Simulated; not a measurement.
# SnO2 monolayer (1T): modes against uniaxial strain along the armchair direction, normal to a, with the width clamped

Aim: how do the optical modes of SnO2 monolayer (1T) shift and split under this strain?

Calculated with an electronic-structure code; DFT PBE, scalar-relativistic, plane waves, PAW; PAW set soft_1.

This is a report of a sequence of runs, with most program output left out.

## Step 1: The structure

The cell holds 3 atoms: 1 Sn and 2 O. Cell: a = 3.320 Å, b = 3.320 Å, c = 28.308 Å, α = 90.0°, β = 90.0°, γ = 120.0°. Vacuum lies along c. The height across the vacuum is the one that the program set for its solve, not the one typed.

## Step 2: A rough relaxation first

A rough relaxation comes first, because large forces or stress need no tight tolerances yet. The program lengthens the typed cell of 20.0 Å along the normal to 28.3 Å, as its cut-off of the electrostatics needs, and moves no atom.

Input file input.yaml:

```yaml
crystal:
  lattice:
    - [3.32, 0.0, 0.0]
    - [-1.66, 2.8752, 0.0]
    - [0.0, 0.0, 20.0]
  atoms:
    - { symbol: Sn, position: [0.0, 0.0, 0.5] }
    - { symbol: O, position: [0.333333, 0.666667, 0.55635] }
    - { symbol: O, position: [0.666667, 0.333333, 0.44365] }
  periodic: [true, true, false]
kpoints:
  mp_grid: { grid: [9, 9, 1] }
hamiltonian:
  xc: pbe
  pseudopotentials: { kind: paw, paw: { folder: soft_1 } }
scf:
  occupations: { method: gaussian, width: 0.1 }
output:
  forces: true
  stress: true
  eigenvalues: true
relax:
  adjacent_minimum: "off"
  f_tol: 0.05
  max_steps: 80
  cell: { stress_2d_tol: 0.02 }
```

Started as:

```sh
> dft run input.yaml --threads 4 --pin off --max-ram 16384MiB --backend cpu --events-out ev --progress --plain --runs-dir out
```

Run time: 8.3 s. Hardware: 4 threads of Arm Neoverse V2, shared host; peak memory 0.51 GiB; 29 s of CPU time.

Step by step:

```
step  energy less that of the first step (eV)  largest force component (eV/Å)  volume (Å³)
   1                                   0.0000                          1.6935       270.22
   2                                  -0.2911                          0.5404       265.17
   3                                  -0.3466                          0.0027       257.20
   4                                  -0.3481                          0.0080       255.34
   5                                  -0.3480                          0.0001       255.60
  6*                                  -0.3450                          0.0000       255.60
   7                                  -0.3451                          0.0004       255.34
  8*                                  -0.3450                          0.0004       255.34
```

Relaxation steps marked * repeat the geometry before them on a plane-wave basis chosen anew for their cell, so energy and pressure can jump there.

Forces are held to the 12 operations that the run works with; a distortion that breaks them can't arise in this run.

```
cell as run  before  after  change
      a (Å)   3.320  3.227  -2.8 %
      b (Å)   3.320  3.227  -2.8 %
```

The atoms that moved most (Å, along periodic axes as changes of fractional coordinates times the final cell, across vacuum about the mean position):

```
atom     dx     dy      dz  length
  O3  0.000  0.000   0.116   0.116
  O2  0.000  0.000  -0.116   0.116
```

Final coordinates:

```
Sn O
1.0
     3.22728    0.00000    0.00000
    -1.61364    2.79490    0.00000
     0.00000    0.00000   28.30800
Sn O
1 2
Direct
  0.00000 0.00000 0.35326
  0.33333 0.66667 0.38898
  0.66667 0.33333 0.31753
```

Numbers from this step:

```
gap on the k-mesh : 2.620 eV
area per atom     : 3.007 Å²
```

The relaxation ends with a largest force component of 4.2e-4 eV/Å.

## Step 3: Relaxation

Harmonic phonons are second derivatives at a point where the forces vanish, and they are wanted at zero stress, so atoms and cell are relaxed first.

Input file input.yaml:

```yaml
crystal:
  lattice:
    - [3.2272770113, 0.0, 0.0]
    - [-1.6136385057, 2.7949038768, 0.0]
    - [0.0, 0.0, 28.308]
  atoms:
    - { symbol: Sn, position: [0.0, 0.0, 0.3532570298] }
    - { symbol: O, position: [0.3333333333, 0.6666666667, 0.3889838098] }
    - { symbol: O, position: [0.6666666667, 0.3333333333, 0.3175302498] }
  periodic: [true, true, false]
kpoints:
  mp_grid: { grid: [9, 9, 1] }
hamiltonian:
  xc: pbe
  pseudopotentials: { kind: paw, paw: { folder: soft_1 } }
scf:
  occupations: { method: gaussian, width: 0.02 }
output:
  forces: true
  stress: true
  eigenvalues: true
  write_density: true
  write_potential: true
  elf: true
  volumetric_format: npy
relax:
  adjacent_minimum: "off"
  f_tol: 0.005
  max_steps: 80
  cell: { stress_2d_tol: 0.02 }
```

Run time: 2.6 s. Hardware: 4 threads; peak memory 0.51 GiB.

Little changed from the start: no atom moved by 0.005 Å and no cell edge by 0.1 %.

ELF in the ac plane at fractional y = 0.000, with atoms of Sn within 0.2 Å of it. It is the smooth field of the valence electrons, not physical close to the nuclei.

Ten even steps from '0' (0.00) to '9' (0.53), each cell a mean:
```
00000000000000000
00000000000000000
00000000000000000
00000000000000000
00000000000000000
00000000000000000
00000000000000000
00000000000000000
00000000000000000
00000000000000000
00000000000000000
00000000000000000
00000000000000000
00000123333210000
22223579999753222
00023333333333200
22223579999753222
00000112222110000
00000000000000000
00000000000000000
00000000000000000
00000000000000000
00000000000000000
00000000000000000
```
Columns run along a (3.2 Å), rows up along c (28.3 Å). Atoms in or near the plane, at fractional coordinates: Sn at (0.00, 0.35).

Electrostatic potential energy in the ac plane at fractional y = 0.000, with atoms of Sn within 0.2 Å of it. With pseudopotentials it is smooth inside the atoms' cores, unlike the true potential.

Ten even steps from '_' (-19 eV) to '@' (0 eV), each cell a mean:
```
@@@@@@@@@@@@@@@@@@@@@@@@@@@@@@@@@@
@@@@@@@@@@@@@@@@@@@@@@@@@@@@@@@@@@
@@@@@@@@@@@@@@@@@@@@@@@@@@@@@@@@@@
@@@@@@@@@@@@@@@@@@@@@@@@@@@@@@@@@@
@@@@@@@@@@@@@@@@@@@@@@@@@@@@@@@@@@
@@@@@@@@@@@@@@@@@@@@@@@@@@@@@@@@@@
@@@@@@@@@@@@@@@@@@@@@@@@@@@@@@@@@@
@@@@@@@@@@@@@@@@@@@@@@@@@@@@@@@@@@
@@@@@@@@@@@@@@@@@@@@@@@@@@@@@@@@@@
@@@@@@@@@@@@@@@@@@@@@@@@@@@@@@@@@@
@@@@@@@@@@@@@@@@@@@@@@@@@@@@@@@@@@
@@@@@@@@@@@@@@@@@@@@@@@@@@@@@@@@@@
@@@@@@@@@@@@@@@@@@@@@@@@@@@@@@@@@@
@@@@@@@@@@@@@@@@@@@@@@@@@@@@@@@@@@
------==++**############**++==----
##**::______--++****++--______::**
======++**####%%%%%%%%####**++====
@@@@@@@@@@@@@@@@@@@@@@@@@@@@@@@@@@
@@@@@@@@@@@@@@@@@@@@@@@@@@@@@@@@@@
@@@@@@@@@@@@@@@@@@@@@@@@@@@@@@@@@@
@@@@@@@@@@@@@@@@@@@@@@@@@@@@@@@@@@
@@@@@@@@@@@@@@@@@@@@@@@@@@@@@@@@@@
@@@@@@@@@@@@@@@@@@@@@@@@@@@@@@@@@@
@@@@@@@@@@@@@@@@@@@@@@@@@@@@@@@@@@
```
Columns run along a (3.2 Å; values clipped at the 3rd and 97th percentile), rows up along c (28.3 Å). Atoms in or near the plane, at fractional coordinates: Sn at (0.00, 0.35).

Valence density in the ac plane at fractional y = 0.000, with atoms of Sn within 0.2 Å of it. It is the smooth field of the valence electrons, not physical close to the nuclei.

Values in units of 1e0 e/Å³, 24 rows by 14 columns, each cell a mean:
```
0.0 0.0 0.0 0.0 0.0 0.0 0.0 0.0 0.0 0.0 0.0 0.0 0.0 0.0
0.0 0.0 0.0 0.0 0.0 0.0 0.0 0.0 0.0 0.0 0.0 0.0 0.0 0.0
0.0 0.0 0.0 0.0 0.0 0.0 0.0 0.0 0.0 0.0 0.0 0.0 0.0 0.0
0.0 0.0 0.0 0.0 0.0 0.0 0.0 0.0 0.0 0.0 0.0 0.0 0.0 0.0
0.0 0.0 0.0 0.0 0.0 0.0 0.0 0.0 0.0 0.0 0.0 0.0 0.0 0.0
0.0 0.0 0.0 0.0 0.0 0.0 0.0 0.0 0.0 0.0 0.0 0.0 0.0 0.0
0.0 0.0 0.0 0.0 0.0 0.0 0.0 0.0 0.0 0.0 0.0 0.0 0.0 0.0
0.0 0.0 0.0 0.0 0.0 0.0 0.0 0.0 0.0 0.0 0.0 0.0 0.0 0.0
0.0 0.0 0.0 0.0 0.0 0.0 0.0 0.0 0.0 0.0 0.0 0.0 0.0 0.0
0.0 0.0 0.0 0.0 0.0 0.0 0.0 0.0 0.0 0.0 0.0 0.0 0.0 0.0
0.0 0.0 0.0 0.0 0.0 0.0 0.0 0.0 0.0 0.0 0.0 0.0 0.0 0.0
0.0 0.0 0.0 0.0 0.0 0.0 0.0 0.0 0.0 0.0 0.0 0.0 0.0 0.0
0.0 0.0 0.0 0.0 0.0 0.0 0.0 0.0 0.0 0.0 0.0 0.0 0.0 0.0
0.0 0.0 0.0 0.0 0.0 0.0 0.0 0.0 0.0 0.0 0.0 0.0 0.0 0.0
0.9 0.7 0.5 0.3 0.2 0.3 0.3 0.3 0.3 0.2 0.2 0.3 0.5 0.8
8.9 7.2 4.2 1.6 0.5 0.3 0.3 0.3 0.3 0.3 0.6 1.9 4.6 7.6
0.4 0.4 0.2 0.2 0.2 0.2 0.3 0.3 0.3 0.2 0.2 0.2 0.3 0.4
0.0 0.0 0.0 0.0 0.0 0.0 0.0 0.0 0.0 0.0 0.0 0.0 0.0 0.0
0.0 0.0 0.0 0.0 0.0 0.0 0.0 0.0 0.0 0.0 0.0 0.0 0.0 0.0
0.0 0.0 0.0 0.0 0.0 0.0 0.0 0.0 0.0 0.0 0.0 0.0 0.0 0.0
0.0 0.0 0.0 0.0 0.0 0.0 0.0 0.0 0.0 0.0 0.0 0.0 0.0 0.0
0.0 0.0 0.0 0.0 0.0 0.0 0.0 0.0 0.0 0.0 0.0 0.0 0.0 0.0
0.0 0.0 0.0 0.0 0.0 0.0 0.0 0.0 0.0 0.0 0.0 0.0 0.0 0.0
0.0 0.0 0.0 0.0 0.0 0.0 0.0 0.0 0.0 0.0 0.0 0.0 0.0 0.0
```
Columns run along a (3.2 Å), rows up along c (28.3 Å). Atoms in or near the plane, at fractional coordinates: Sn at (0.00, 0.35).

## Step 4: Tight relaxation

Phonons need small forces and stress, so the relaxation is finished with tight tolerances on 9×9×1 k points.

Changes to input.yaml since step 3:

```diff
@@ -16,3 +16,3 @@
 scf:
-  occupations: { method: gaussian, width: 0.02 }
+  occupations: { method: fixed }
 output:
@@ -27,4 +27,4 @@
   adjacent_minimum: "off"
-  f_tol: 0.005
-  max_steps: 80
-  cell: { stress_2d_tol: 0.02 }
+  f_tol: 0.001
+  max_steps: 60
+  cell: { stress_2d_tol: 0.002 }
```

Wall time 3 s (4 threads); peak memory 0.51 GiB.

Little changed from the start: no atom moved by 0.005 Å and no cell edge by 0.1 %.

ELF in the ac plane at fractional y = 0.000, with atoms of Sn within 0.2 Å of it. It is the smooth field of the valence electrons, not physical close to the nuclei.

Ten even steps from '0' (0.00) to '9' (0.53), each cell a mean:
```
00000000000000000
00000000000000000
00000000000000000
00000000000000000
00000000000000000
00000000000000000
00000000000000000
00000000000000000
00000000000000000
00000000000000000
00000000000000000
00000000000000000
00000000000000000
00000123333210000
22223579999753222
00023333333333200
22223579999753222
00000112222110000
00000000000000000
00000000000000000
00000000000000000
00000000000000000
00000000000000000
00000000000000000
```
Columns run along a (3.2 Å), rows up along c (28.3 Å). Atoms in or near the plane, at fractional coordinates: Sn at (0.00, 0.35).

Electrostatic potential energy in the ac plane at fractional y = 0.000, with atoms of Sn within 0.2 Å of it. With pseudopotentials it is smooth inside the atoms' cores, unlike the true potential.

Ten even steps from '_' (-19 eV) to '@' (0 eV), each cell a mean:
```
@@@@@@@@@@@@@@@@@@@@@@@@@@@@@@@@@@
@@@@@@@@@@@@@@@@@@@@@@@@@@@@@@@@@@
@@@@@@@@@@@@@@@@@@@@@@@@@@@@@@@@@@
@@@@@@@@@@@@@@@@@@@@@@@@@@@@@@@@@@
@@@@@@@@@@@@@@@@@@@@@@@@@@@@@@@@@@
@@@@@@@@@@@@@@@@@@@@@@@@@@@@@@@@@@
@@@@@@@@@@@@@@@@@@@@@@@@@@@@@@@@@@
@@@@@@@@@@@@@@@@@@@@@@@@@@@@@@@@@@
@@@@@@@@@@@@@@@@@@@@@@@@@@@@@@@@@@
@@@@@@@@@@@@@@@@@@@@@@@@@@@@@@@@@@
@@@@@@@@@@@@@@@@@@@@@@@@@@@@@@@@@@
@@@@@@@@@@@@@@@@@@@@@@@@@@@@@@@@@@
@@@@@@@@@@@@@@@@@@@@@@@@@@@@@@@@@@
@@@@@@@@@@@@@@@@@@@@@@@@@@@@@@@@@@
------==++**############**++==----
##**::______--++****++--______::**
======++**####%%%%%%%%####**++====
@@@@@@@@@@@@@@@@@@@@@@@@@@@@@@@@@@
@@@@@@@@@@@@@@@@@@@@@@@@@@@@@@@@@@
@@@@@@@@@@@@@@@@@@@@@@@@@@@@@@@@@@
@@@@@@@@@@@@@@@@@@@@@@@@@@@@@@@@@@
@@@@@@@@@@@@@@@@@@@@@@@@@@@@@@@@@@
@@@@@@@@@@@@@@@@@@@@@@@@@@@@@@@@@@
@@@@@@@@@@@@@@@@@@@@@@@@@@@@@@@@@@
```
Columns run along a (3.2 Å; values clipped at the 3rd and 97th percentile), rows up along c (28.3 Å). Atoms in or near the plane, at fractional coordinates: Sn at (0.00, 0.35).

Valence density in the ac plane at fractional y = 0.000, with atoms of Sn within 0.2 Å of it. It is the smooth field of the valence electrons, not physical close to the nuclei.

Values in units of 1e0 e/Å³, 24 rows by 14 columns, each cell a mean:
```
0.0 0.0 0.0 0.0 0.0 0.0 0.0 0.0 0.0 0.0 0.0 0.0 0.0 0.0
0.0 0.0 0.0 0.0 0.0 0.0 0.0 0.0 0.0 0.0 0.0 0.0 0.0 0.0
0.0 0.0 0.0 0.0 0.0 0.0 0.0 0.0 0.0 0.0 0.0 0.0 0.0 0.0
0.0 0.0 0.0 0.0 0.0 0.0 0.0 0.0 0.0 0.0 0.0 0.0 0.0 0.0
0.0 0.0 0.0 0.0 0.0 0.0 0.0 0.0 0.0 0.0 0.0 0.0 0.0 0.0
0.0 0.0 0.0 0.0 0.0 0.0 0.0 0.0 0.0 0.0 0.0 0.0 0.0 0.0
0.0 0.0 0.0 0.0 0.0 0.0 0.0 0.0 0.0 0.0 0.0 0.0 0.0 0.0
0.0 0.0 0.0 0.0 0.0 0.0 0.0 0.0 0.0 0.0 0.0 0.0 0.0 0.0
0.0 0.0 0.0 0.0 0.0 0.0 0.0 0.0 0.0 0.0 0.0 0.0 0.0 0.0
0.0 0.0 0.0 0.0 0.0 0.0 0.0 0.0 0.0 0.0 0.0 0.0 0.0 0.0
0.0 0.0 0.0 0.0 0.0 0.0 0.0 0.0 0.0 0.0 0.0 0.0 0.0 0.0
0.0 0.0 0.0 0.0 0.0 0.0 0.0 0.0 0.0 0.0 0.0 0.0 0.0 0.0
0.0 0.0 0.0 0.0 0.0 0.0 0.0 0.0 0.0 0.0 0.0 0.0 0.0 0.0
0.0 0.0 0.0 0.0 0.0 0.0 0.0 0.0 0.0 0.0 0.0 0.0 0.0 0.0
0.9 0.7 0.5 0.3 0.2 0.3 0.3 0.3 0.3 0.2 0.2 0.3 0.5 0.8
8.9 7.2 4.2 1.6 0.5 0.3 0.3 0.3 0.3 0.3 0.6 1.9 4.6 7.6
0.4 0.4 0.2 0.2 0.2 0.2 0.3 0.3 0.3 0.2 0.2 0.2 0.3 0.4
0.0 0.0 0.0 0.0 0.0 0.0 0.0 0.0 0.0 0.0 0.0 0.0 0.0 0.0
0.0 0.0 0.0 0.0 0.0 0.0 0.0 0.0 0.0 0.0 0.0 0.0 0.0 0.0
0.0 0.0 0.0 0.0 0.0 0.0 0.0 0.0 0.0 0.0 0.0 0.0 0.0 0.0
0.0 0.0 0.0 0.0 0.0 0.0 0.0 0.0 0.0 0.0 0.0 0.0 0.0 0.0
0.0 0.0 0.0 0.0 0.0 0.0 0.0 0.0 0.0 0.0 0.0 0.0 0.0 0.0
0.0 0.0 0.0 0.0 0.0 0.0 0.0 0.0 0.0 0.0 0.0 0.0 0.0 0.0
0.0 0.0 0.0 0.0 0.0 0.0 0.0 0.0 0.0 0.0 0.0 0.0 0.0 0.0
```
Columns run along a (3.2 Å), rows up along c (28.3 Å). Atoms in or near the plane, at fractional coordinates: Sn at (0.00, 0.35).

The largest force component left is 0.42 meV/Å, within the tolerances set.

## Step 5: Zone-centre response at rest

The force constants come from the linear response of the density to a displacement.

The modes at rest are the reference of the series.

input.yaml, the sections that differ from step 4:

```yaml
output:
  eigenvalues: true
phonons:
  method: dfpt
# crystal, kpoints, hamiltonian, scf: as in step 4
# relax: removed
```

It took 18 s on 4 threads; peak memory 0.8 GiB; 66 s of CPU time.

Numbers from this step:

- sum-rule residual before enforcement: 2.33e-4 eV/Å²
- point group: -3m
- highest optical mode at the zone centre (no LO-TO term): 524.3 cm⁻¹
- lowest optical zone-centre mode: 381.1 cm⁻¹

Without the LO-TO term. Patterns of degenerate modes are one choice out of their space. Modes at Γ, with each element's share of the kinetic energy:

```
mode  frequency (cm⁻¹)  symmetry  Sn %  O %
   1               0.0  acoustic    79   21
   2               0.0  acoustic    79   21
   3               0.0  acoustic    79   21
   4             381.1        Eu    21   79
   5             381.1        Eu    21   79
   6             429.9        Eg     0  100
   7             429.9        Eg     0  100
   8             474.1       A1g     0  100
   9             524.3       A2u    21   79
```

Displacements in mode 5 (381.1 cm⁻¹), the largest set to 1:
```
Sn1 -0.27  0.00  0.00
O2   1.00  0.00  0.00
O3   1.00  0.00  0.00
```

Displacements in mode 7 (429.9 cm⁻¹), the largest set to 1:
```
Sn1  0.00  0.00  0.00
O2   1.00  0.00  0.00
O3  -1.00  0.00  0.00
```

Before it was imposed, the acoustic sum rule was missed by 2.3e-4 eV/Å². Small misses are needed for a sound result but don't prove that mesh and cutoff are converged. The lowest optical mode is real, 381 cm⁻¹.

## Step 6: Relaxation of a member: uniaxial strain of +5 % along the armchair direction, normal to a, with the width clamped

The cell takes a uniaxial strain of +5 % along the armchair direction, normal to a, with the width clamped. The cell is held, and the atoms relax in it.

input.yaml, the sections that differ from step 5:

```yaml
crystal:
  lattice:
    - [3.2272770113, 0.0, 0.0]
    - [-1.6136385057, 2.9346490708, 0.0]
    - [0.0, 0.0, 28.308]
  atoms:
    - { symbol: Sn, position: [0.0, 0.0, 0.3532570298] }
    - { symbol: O, position: [0.3341557615, 0.668311523, 0.3880068263] }
    - { symbol: O, position: [0.6658442385, 0.331688477, 0.3185072333] }
  periodic: [true, true, false]
output:
  forces: true
  stress: true
  eigenvalues: true
relax:
  adjacent_minimum: "off"
  f_tol: 0.001
  max_steps: 60
# kpoints, hamiltonian, scf: as in step 5
# phonons: removed
```

The job ended after 8.3 s (4 threads; peak memory 0.55 GiB).

Step by step:

```
step  energy less that of the first step (eV)  largest force component (eV/Å)
   1                                   0.0000                          0.0795
   2                                  -0.0006                          0.0139
   3                                  -0.0006                          0.0050
   4                                  -0.0006                          0.0001
```

The run keeps the 4 symmetry operations that it works with, so distortions that break them were not tested.

The relaxed structure:

```cif
data_structure
_symmetry_space_group_name_H-M 'P 1'
_symmetry_Int_Tables_number 1
_cell_length_a 3.2273
_cell_length_b 3.3490
_cell_length_c 28.3080
_cell_angle_alpha 90.000
_cell_angle_beta 90.000
_cell_angle_gamma 118.805
_cell_volume 268.10
loop_
_atom_site_label
_atom_site_type_symbol
_atom_site_fract_x
_atom_site_fract_y
_atom_site_fract_z
_atom_site_occupancy
Sn1 Sn 0.00000 0.00000 0.35326 1
O2 O 0.33467 0.66934 0.38778 1
O3 O 0.66533 0.33066 0.31874 1
```

This step gave:

```yaml
gap_on_the_k_mesh: 2.177 eV
area_per_atom: 3.157 Å²
```

The largest force component left is 0.14 meV/Å.

## Step 7: Modes of this member: uniaxial strain of +5 % along the armchair direction, normal to a, with the width clamped

The zone-centre modes follow for uniaxial strain of +5 % along the armchair direction, normal to a, with the width clamped.

input.yaml, the sections that differ from step 6:

```yaml
crystal:
  lattice:
    - [3.2272770113, 0.0, 0.0]
    - [-1.6136385057, 2.9346490708, 0.0]
    - [0.0, 0.0, 28.308]
  atoms:
    - { symbol: Sn, position: [0.0, 0.0, 0.3532570298] }
    - { symbol: O, position: [0.3346721877, 0.6693443754, 0.3877777136] }
    - { symbol: O, position: [0.6653278123, 0.3306556246, 0.318736346] }
  periodic: [true, true, false]
output:
  eigenvalues: true
phonons:
  method: dfpt
# kpoints, hamiltonian, scf: as in step 6
# relax: removed
```

Wall time 29 s (4 threads); peak memory 0.83 GiB.

This step gave:

| Property | Result |
| --- | --- |
| gap on the k-mesh | 2.176 eV |
| sum-rule residual before enforcement | 1.07e-4 eV/Å² |
| point group | 2/m |
| highest optical mode at the zone centre (no LO-TO term) | 496.7 cm⁻¹ |
| lowest optical zone-centre mode | 313.3 cm⁻¹ |

Without the LO-TO term. Patterns of degenerate modes are one choice out of their space. The modes at Γ (shares of kinetic energy by element, %):

```
mode  frequency (cm⁻¹)  symmetry  Sn %  O %
   1               0.0  acoustic    79   21
   2               0.0  acoustic    79   21
   3               0.0  acoustic    79   21
   4             313.3        Bu    21   79
   5             384.2        Au    21   79
   6             408.8        Ag     0  100
   7             433.7        Bg     0  100
   8             456.1        Ag     0  100
   9             496.7        Bu    21   79
```

Displacements in mode 4 (313.3 cm⁻¹), the largest set to 1:
```
Sn1  0.00 -0.27 -0.05
O2   0.00  1.00  0.18
O3   0.00  1.00  0.18
```

Displacements in mode 8 (456.1 cm⁻¹), the largest set to 1:
```
Sn1  0.00  0.00  0.00
O2   0.00 -0.31  1.00
O3   0.00  0.31 -1.00
```

The lowest optical mode is real, 313 cm⁻¹, and the highest lies at 496.7 cm⁻¹.

Between step 5 and this run (strain 5 %) the value for the highest optical mode at the zone centre (no LO-TO term) moves from 524 cm⁻¹ to 497 cm⁻¹ (-5 %).

## Step 8: Relaxation of a member: uniaxial strain of -3 % along the armchair direction, normal to a, with the width clamped

The cell takes a uniaxial strain of -3 % along the armchair direction, normal to a, with the width clamped. The cell is held, and the atoms relax in it.

input.yaml, the sections that differ from step 7:

```yaml
crystal:
  lattice:
    - [3.2272770113, 0.0, 0.0]
    - [-1.6136385057, 2.7110567604, 0.0]
    - [0.0, 0.0, 28.308]
  atoms:
    - { symbol: Sn, position: [0.0, 0.0, 0.3532570298] }
    - { symbol: O, position: [0.3337012516, 0.6674025031, 0.3895092892] }
    - { symbol: O, position: [0.6662987484, 0.3325974969, 0.3170047704] }
  periodic: [true, true, false]
output:
  forces: true
  stress: true
  eigenvalues: true
relax:
  adjacent_minimum: "off"
  f_tol: 0.001
  max_steps: 60
# kpoints, hamiltonian, scf: as in step 7
# phonons: removed
```

Elapsed: 8.2 s, on 4 threads; peak memory 0.53 GiB.

Relaxation path:

```
step  energy less that of the first step (eV)  largest force component (eV/Å)
   1                                   0.0000                          0.1085
   2                                  -0.0009                          0.0118
   3                                  -0.0009                          0.0043
   4                                  -0.0009                          0.0001
```

The run keeps the 4 symmetry operations that it works with, so distortions that break them were not tested.

Final coordinates:

```xyz
3
Lattice="3.2273 0.0000 0.0000 -1.6136 2.7111 0.0000 0.0000 0.0000 28.3080" Properties=species:S:1:pos:R:3
Sn    0.0000    0.0000   10.0000
O     0.0000    1.8114   11.0339
O     1.6136    0.8996    8.9661
```

This step gave:

- gap on the k-mesh: 2.858 eV
- area per atom: 2.916 Å²

The largest force component left is 0.070 meV/Å.

(Continued in part 2 of 2.)

[Logs are printed without paths, hosts, clocks, repeated set-up lines and the standing remarks that a program may print on its own settings, such as how far it seeks lower states.]

[Hosts, paths, dates, database ids (printed as entryN), source tags and the programs' standing remarks are cut or masked in the printed files.]
